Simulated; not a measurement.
# KF: one input, then a changed one

The structure comes from a relaxation in the same program, started in the rocksalt type. Whether it is a known phase or the ground state wasn't checked. The listed cell was then made from it by scaling, straining or moving an atom.

First run: DFT, PBE, all-electron LAPW, scalar-relativistic.

Command: `dft run input.yaml --threads 1 --pin off --max-ram 2048MiB --backend cpu --events-out ev --progress --plain --runs-dir out` The run took about 18 s on 1 thread of a shared machine.

```yaml
crystal:
  lattice:
    - [0.0, 2.6871144458, 2.6871144458]
    - [2.6871144458, 0.0, 2.6871144458]
    - [2.6871144458, 2.6871144458, 0.0]
  atoms:
    - { symbol: K, position: [0.0, 0.0, 0.0] }
    - { symbol: F, position: [0.5, 0.5, 0.5] }
kpoints:
  mp_grid: { grid: [16, 16, 16] }
scf:
  occupations: { method: fermi_dirac, width: 0.08 }
hamiltonian:
  xc: pbe
  pseudopotentials: { kind: all_electron, lapw: { basis_error: 0.001 } }
output:
  forces: true
  stress: true
  eigenvalues: true
```

Result: converged; pressure 0.80 GPa; gap on the k mesh 6.09 eV; 8 SCF iterations.

The input is then changed:

```diff
@@ -8,5 +8,5 @@
     - { symbol: F, position: [0.5, 0.5, 0.5] }
 kpoints:
-  mp_grid: { grid: [16, 16, 16] }
+  mp_grid: { grid: [13, 13, 13] }
 scf:
   occupations: { method: fermi_dirac, width: 0.08 }
```

**Question.** Predict the outcome of the changed run.

**Answer.** It converged; energy at zero smearing 0.0 meV/atom from the first run; pressure 0.80 GPa; gap on the k mesh 6.09 eV (the mesh can miss the band edges); 8 SCF iterations.

The results part of its log:

```
SCF 1 converged in 8 iterations: F = -19106.054175 eV  dr2 = 4.13e-9
SCF converged after 8 iterations
Free energy (F): -19106.054175 eV
Harris-Foulkes:  -19106.054175 eV  (|F-HF|=4.98e-9)
Internal energy: -19106.054175 eV  (E = F + TS)
E sigma→0 (E₀):  -19106.054175 eV
Fermi energy:    4.960877 eV
--- Per-component energies (eV) ---
  E_band       = -2420.240403
  E_kinetic    = 19217.078336
  E_xc         = -1195.166248
  E_electrostatic = -37127.966262  (all electrons and nuclei)
  E_smearing   = -0.000000  (= −TS)
  E_closure    = 0.000000  (closes the sum)
  E_atoms      = -19097.773868  (free atoms, spherical and without spin; not in F)
  Σ components = -19106.054175   (vs F -19106.054175, Δ=0.00e0)
  Basis errors (estimates in eV, not in F): energy 2.7e-4 per atom: plane waves 2.4e-4 (1.3e-4 summed), levels above the bands 4.4e-50, relativity 2.5e-9, radial functions 2.8e-5, core shells 6.4e-11; eigenvalues (radial functions only) 2.3e-5; not estimated: angular momenta, meshes, grids; target (lapw.basis_error) 1.0e-3; muffin-tin radii F 1.333 Å, K 1.354 Å
--- Forces (eV/Å), atoms counted from 1 ---
  atom   1  K     -0.00000000     0.00000000     0.00000000
  atom   2  F      0.00000000    -0.00000000     0.00000000
  max |Σ_I F_I| component: 7.23e-31 eV/Å
--- Stress (GPa, compression-positive) ---
        0.798453       0.000000      -0.000000
        0.000000       0.798453      -0.000000
       -0.000000      -0.000000       0.798453
  P = ⅓ Tr σ = 0.7985 GPa (7.985 kbar)
--- Band table (eV; the first three rows and the last of 84) ---
  k-point 0: bands = ["-342.2761", "-268.9746", "-268.9746", "-268.9746", "-24.4808", "-16.9516", "-7.7433", "-7.7433", "-7.7433", "1.6912", "1.6912", "1.6912", "7.7795", "12.3180", "12.3180", "12.3180"]
  k-point 1: bands = ["-342.2761", "-268.9746", "-268.9746", "-268.9746", "-24.4758", "-16.9561", "-7.7587", "-7.7454", "-7.7454", "1.6366", "1.6714", "1.6714", "7.9455", "12.2136", "12.3964", "12.3964"]
  k-point 2: bands = ["-342.2761", "-268.9746", "-268.9746", "-268.9746", "-24.4621", "-16.9685", "-7.8013", "-7.7511", "-7.7511", "1.4944", "1.6169", "1.6169", "8.4101", "11.9811", "12.6173", "12.6173"]
  k-point 83: bands = ["-342.2761", "-268.9746", "-268.9746", "-268.9746", "-24.3724", "-16.9888", "-8.1186", "-8.0850", "-7.8292", "1.2977", "1.5030", "1.5340", "11.1912", "11.5360", "12.7965", "14.9307"]
```
